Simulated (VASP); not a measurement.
The system is SnF.

```
Sn F
1.0
     1.65396    0.95492    4.32430
    -1.65396    0.95492    4.32430
     0.00000   -1.90983    4.32430
Sn F
1 1
Direct
  0.95692 0.95692 0.95692
  0.79432 0.79432 0.79432
```

The cell was built by a generator and needn't be a form met in nature.

- Program: VASP 6.6.1
- Task: single point
- Functional: PBE
- Potentials or basis: VASP PAW PBE potentials, release 64 (Sn_d, F)
- Cutoff: 520 eV
- k mesh: 9 × 9 × 9
- Occupations: fermi-dirac, width 0.05 eV
- Spin: no spin polarisation

On this cell: pressure -0.3 GPa; largest force 0.055 eV/Å; band gap on the k mesh none (metal or under the smearing width).

The same run follows on a disturbed copy (atoms moved at random, drawn with an rms of 0.05 Å):

```
Sn F
1.0
     1.65396    0.95492    4.32430
    -1.65396    0.95492    4.32430
     0.00000   -1.90983    4.32430
Sn F
1 1
Cartesian
  0.0156 0.0464 12.3840
  -0.0348 -0.0002 10.2573
```

Problem. What does the disturbed cell give?

Solution. The energy (extrapolated to zero smearing) moves by +0.3 meV/atom; pressure -0.8 GPa; largest force 0.048 eV/Å; band gap on the k mesh none (metal or under the smearing width).

Forces in eV/Å, atoms in the order of the input:
```
Sn  -0.016 -0.014 -0.043
F    0.016  0.014  0.043
```

Stress tensor (GPa, compression positive):
```
-0.80  0.01 -0.16
 0.01 -0.81 -0.15
-0.16 -0.15 -0.66
```

Caveats: an odd number of electrons without spin polarisation forces a metal; a magnetic or distorted state may lie lower.

Timing: of two timed runs behind this (PBE single point; inputs of 2 atoms), the shorter took 76 s of wall time and the longer 3.5 min, on one MPI rank of Intel Xeon Platinum 8488C (Sapphire Rapids). Launch command: `mpirun -np 1 vasp_std > vasp.out`. The hosts were shared with other jobs.
